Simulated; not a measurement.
# SbAs: levels along high-symmetry lines

```
Sb As
1.0
     3.90995    0.00000    0.00000
    -1.95497    3.38612    0.00000
     0.00000    0.00000    3.79932
Sb As
1 1
Direct
  0.00000 0.00000 0.00000
  0.33333 0.66667 0.50000
```

Atoms are numbered in the order listed.

The cell was built from the WC type and relaxed in the same program, and has space group P-6m2; it needn't be a known or the stable phase.

No spin–orbit coupling, which matters for the heavy atoms here.

The calculation used an electronic-structure code, DFT, PBE, all-electron LAPW, scalar-relativistic.

The runs use a Γ-centred 13×13×12 k mesh, Fermi–Dirac smearing of 0.03 eV, basis error target 0.5 meV/atom, no spin polarisation.

Points in fractions of the reciprocal vectors of this cell: Γ (0, 0, 0), M (0.5, 0, 0), K (0.333, 0.333, 0), A (0, 0, 0.5), L (0.5, 0, 0.5), H (0.333, 0.333, 0.5). The path joins them by straight lines in the order Γ–M–K–Γ–A–L–H–A–L; legs that retrace an earlier one aren't tabulated. Energies are in eV from the Fermi level.

Is there a gap?

none: bands cross the Fermi level, a metal.

List the levels between -8 and 4.5 eV at the symmetry points.


Γ: -5.62, -2.89, -1.32 (×2), 2.25 (×2), 3.58
M: -3.02, -2.18, -0.86, 1.56, 1.82, 3.82
K: -5.20, -0.21, 0.77, 0.94, 1.21, 3.63
A: 0.25 (×2), 0.73, 1.38, 1.50 (×2)
L: -5.26, -5.21, -0.71, -0.01, 2.24, 2.27
H: -5.18, -5.11, -2.56, -2.45

Run time: the run behind this (2 atoms in its input) took 2.2 min of wall time on one thread of Arm Neoverse N1. The command was `dft run input.yaml --threads 1 --pin off --max-ram 2048MiB --backend cpu --events-out ev --progress --plain --runs-dir out`. The host was shared, so the time is rough. The program was a development build.
